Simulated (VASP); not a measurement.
The system is IrSe2.

```
Ir Se
1.0
     0.00000    3.23359    3.23359
     3.23359    0.00000    3.23359
     3.23359    3.23359    0.00000
Ir Se
1 2
Direct
  0.00000 0.00000 0.00000
  0.25000 0.25000 0.25000
  0.75000 0.75000 0.75000
```

The cell was built by a generator and needn't be a form met in nature.

```yaml
Program: VASP 6.6.1
Task: relaxation of cell and atoms
Functional: PBE
Potentials_or_basis: VASP PAW PBE potentials, release 64 (Ir, Se)
Cutoff: 600 eV
k_mesh: 7 × 7 × 7
Occupations: gaussian, width 0.05 eV
Spin: no spin polarisation
```

At the start: pressure -14.0 GPa; volume 22.54 Å³/atom.

Where does the relaxation end?

Over 7 steps the energy falls by 159.2 meV/atom and the volume is 19.41 Å³/atom (-13.9 %); space group Fm-3m (No. 225, to 0.05 Å).

Step by step:
| step | energy change (eV) | largest force (eV/Å) | pressure (GPa) | volume (Å³) |
| --- | --- | --- | --- | --- |
| 1 | 0.0000 | 0.0000 | -13.97 | 67.62 |
| 2 | 0.1562 | 0.0000 | 29.12 | 50.16 |
| 3 | -0.4770 | 0.0000 | -0.60 | 58.48 |
| 4 | -0.4775 | 0.0000 | -0.12 | 58.27 |
| 5 | -0.4774 | 0.0000 | 0.29 | 58.10 |
| 6 | -0.4774 | 0.0000 | -0.34 | 58.37 |
| 7 | -0.4775 | 0.0000 | 0.01 | 58.22 |

Final structure:
```yaml
crystal:
  lattice:
    - [0.00000, 3.07613, 3.07613]
    - [3.07613, 0.00000, 3.07613]
    - [3.07613, 3.07613, 0.00000]
  atoms:
    - { symbol: Ir, position: [0.00000, 0.00000, 0.00000] }
    - { symbol: Se, position: [0.25000, 0.25000, 0.25000] }
    - { symbol: Se, position: [0.75000, 0.75000, 0.75000] }
```

Run time: the PBE cell relaxation behind this (3 atoms in its input) took 3.3 min of wall time on one MPI rank of Intel Xeon Platinum 8375C (Ice Lake). Command: `mpirun -np 1 vasp_std > vasp.out`. The host was shared with other jobs.
